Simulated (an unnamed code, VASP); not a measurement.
This is a calculation of FeO for the unnamed code.

File input.yaml:

```yaml
crystal:
  lattice:
    - [0.0, 2.3496915246, 2.3496915246]
    - [2.3496915246, 0.0, 2.3496915246]
    - [2.3496915246, 2.3496915246, 0.0]
  atoms:
    - { symbol: Fe, position: [0.0, 0.0, 0.0], spin: 3.0 }
    - { symbol: O, position: [0.25, 0.25, 0.25] }
hamiltonian:
  xc: pbe
  pseudopotentials: { kind: paw }
magnetization:
  spin_polarized: true
kpoints:
  mp_grid: { grid: [10, 10, 10] }
scf:
  occupations: { method: fermi_dirac, width: 0.05 }
output:
  forces: true
  stress: true
  eigenvalues: true
```

Potentials or basis: unnamed-code PAW.

Run with:

```console
$ dft run input.yaml --threads 1 --pin off --max-ram 3584MiB --backend cpu --events-out ev --progress --plain --runs-dir out
```

Translate it to VASP 6.6.1. Potentials there: VASP PAW PBE potentials, release 64 (Fe, O).

As run (the cutoff follows the program's own potentials):

Contents of INCAR:

```
SYSTEM = FeO
  ALGO = Normal
  EDIFF = 1E-7
  ENCUT = 520
  GGA = PE
  ISIF = 2
  ISMEAR = -1
  ISPIN = 2
  LASPH = .TRUE.
  LCHARG = .TRUE.
  LELF = .TRUE.
  LMAXMIX = 4
  LORBIT = 11
  LREAL = .FALSE.
  LVHAR = .TRUE.
  LWAVE = .FALSE.
  MAGMOM = 3 0
  NBANDS = 18
  NELM = 150
  PREC = Accurate
  SIGMA = 0.05
```

KPOINTS

```
k-points
0
G
  10 10 10
  0 0 0
```

File POSCAR:

```
FeO
1.0
    0.0000000000      2.3496915246      2.3496915246
    2.3496915246      0.0000000000      2.3496915246
    2.3496915246      2.3496915246      0.0000000000
Fe O
1 1
Direct
    0.0000000000      0.0000000000      0.0000000000
    0.2500000000      0.2500000000      0.2500000000
```

Potentials or basis: VASP PAW PBE potentials, release 64 (Fe, O).

Run with:

```console
$ cat potpaw_PBE.64/Fe/POTCAR potpaw_PBE.64/O/POTCAR > POTCAR
$ mpirun -np 1 vasp_std > vasp.out
```

Both were run:

|  | VASP | unnamed code | unnamed code less VASP |
| --- | --- | --- | --- |
| gap on the k mesh at the Fermi level (eV) | none | none | - |
| pressure (GPa) | -7.7 | -8.0 | -0.23 |
| net moment per atom (μB) | 2.01 | 2.01 | +0.003 |
| size of the moment on the site where the two differ most (μB) | 3.61 | 3.36 | -0.254 |

Site moments also hang on the region over which each program counts them. A gap of «none» marks a metal or a gap that the smearing closes. The two sets of potentials don't hold the same shells in valence.

Caveats: a cell with one magnetic atom can't hold antiferromagnetic order, which such compounds often take; semilocal functionals often make such compounds metallic where correlation or magnetic order opens a gap, which also shifts bond lengths; the pressure holds a Pulay correction of +0.5 GPa for the finite cutoff (unnamed code).

Time and hardware:

- unnamed code: 3.6 s of wall time on 1 thread of an Intel Xeon at 2.3 GHz, started by `dft run input.yaml --threads 1 --pin off --max-ram 3584MiB --backend cpu --events-out ev --progress --plain --runs-dir out`.

Each time is that of a single run on a host shared with other jobs, which can slow it. A run may also have computed things that aren't shown. The unnamed code was a development build.
